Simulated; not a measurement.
Theory: DFT PBE, scalar-relativistic, plane waves, PAW. Several structures of La2NbF3 were relaxed, and the powder pattern of one of them was computed from 10° to 70° in 2θ (λ = 1.5406 Å; lines under 1 % are left out).

Cu Kα1 powder pattern (kinematic, no thermal factors).
```
2θ (°)  relative intensity
 22.52                   2
 25.71                  45
 28.12                  33
 34.06                  15
 34.44                 100
 43.16                  19
 45.34                  43
 45.97                   5
 51.19                   2
 52.85                   7
 53.42                   1
 54.21                   5
 57.90                  20
 58.15                  21
 58.44                   1
 64.38                   6
 64.89                  16
 66.55                   9
```

Question: Which structure gives it?
1. Space group P6/mmm (No. 191), hexagonal, a = 5.972 Å, c = 3.877 Å. La has 6 F at 2.59 Å, 3 Nb at 3.45 Å and 3 La at 3.45 Å; around Nb lie 6 La at 3.45 Å, 12 F at 3.56 Å and 2 Nb at 3.88 Å; F has 4 La at 2.59 Å, 4 F at 2.99 Å and 4 Nb at 3.56 Å.
2. Space group P-6m2 (No. 187), hexagonal, a = 3.998 Å, c = 7.890 Å. Around La lie 6 F at 2.81 Å, 1 La at 3.19 Å, 3 Nb at 3.29 Å and 3 F at 3.29 Å; Nb has 3 F at 2.31 Å and 6 La at 3.29 Å; around F on its first site lie 3 F at 2.31 Å and 6 La at 2.81 Å; 2 more sites not described.
3. Space group P4/mmm (No. 123), tetragonal, a = 5.012 Å, c = 4.628 Å. La is surrounded by 2 F at 2.51 Å, 4 F at 2.74 Å and 4 Nb at 3.41 Å; Nb is surrounded by 2 F at 2.31 Å and 8 La at 3.41 Å; around F on a site of symmetry 4/mmm lie 2 Nb at 2.31 Å and 4 La at 2.51 Å; 1 more site not described.

Answer: 2. Its strongest line, at 2θ = 34.44°, has d = λ/(2 sin θ) = 2.602 Å and is the (1 0 2) reflection of the conventional P-6m2 cell with a = 3.998 Å, c = 7.890 Å. The others have their strongest lines at 38.0° (1); 31.8° (3).

The cells needn't be stable.
